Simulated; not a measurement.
Method: DFT PBE, scalar-relativistic, plane waves, PAW. All cells share a 420 eV cutoff and Γ-centred k meshes spaced about 0.3 Å⁻¹ or finer (0.25 for metals, 2π included). No spin polarisation.

Relaxed structures of SnH, with energies over the first row. Coordination counts H atoms around Sn (those within 1.25 times the shortest such distance or 1.15 times the sum of covalent radii; a plus sign parts nearer from farther groups; the shortest distance is added where it is long for a bond).

| # | form | sites | V (Å³/atom) | coordination | ΔE (meV/atom) |
| --- | --- | --- | --- | --- | --- |
| 1 | P-3m1 | Sn 2d; H 2d | 27.6 | Sn 1 | 0 |
| 2 | P6_3mc | Sn 2a, 2b; H 2a, 2b | 27.5 | Sn 1 | 0 |
| 3 | P4/mmm | Sn 1d; H 1c | 18.5 | Sn 2 | 107 |
| 4 | R-3 | Sn 6c, 18f; H 6c, 18f | 24.5 | Sn 1 | 158 |

A further structure, relaxed alike:

```
Sn H
1.0
     5.18950    0.00000    0.00000
    -2.59475    4.49424    0.00000
     0.00000    0.00000    3.18053
Sn H
2 2
Direct
  0.33333 0.66667 0.00000
  0.66667 0.33333 0.00000
  0.00000 0.00000 0.38043
  0.00000 0.00000 0.61957
```

Task: Where does it fall in the ranking, and at what energy?

Result: It is the lowest, 59 meV/atom below row 1, with space group P6/mmm (No. 191) and 18.5 Å³/atom. Counting H atoms around Sn, this cell has Sn 6+6 from 3.2 Å and row 1 has Sn 1. This cell holds H–H pairs as short as in free H₂ molecules (shortest 0.76 Å); in row 1 the shortest H–H distance is 3.08 Å. Sn has 3 Sn at 3.00 Å, 2 Sn at 3.18 Å and 6 H at 3.23 Å; around H lie 1 H at 0.76 Å, 1 H at 2.42 Å, 2 H at 3.18 Å and 6 Sn at 3.23 Å.

Even the lowest cell shown lies +0.14 eV/atom against the elements' standard structures at this level. Weakly bound directions are ill-defined at this level, which has no dispersion term (P-3m1, P6_3mc, R-3), and this can change margins and order among such cells. With hydrogen, zero-point motion can shift such differences by 10 meV/atom or more. With atoms moved at random, the further cell (by 7 meV/atom) fell into a lower structure and row 1 and row 2 came back. Row 3 and row 4 had no clear such test and can be saddle points. Some structure types and database cells were kept out of the candidates from the start, so a known form may be missing.

Wall time of the runs, where recorded: PBE cell relaxation (5 runs, 2 to 16 atoms), 24 s to 11 min each on one thread; PBE phonon run, 5.3 min on 3 threads. They ran on Intel Xeon Platinum 8259CL (Skylake/Cascade Lake). Launch command of the longest: `dft run input.yaml --threads 1 --pin off --max-ram 2560MiB --backend cpu --events-out ev --progress --plain --runs-dir out`. The times give a sense of scale, and aren't a controlled comparison. The hosts were shared, and the program was a development build.
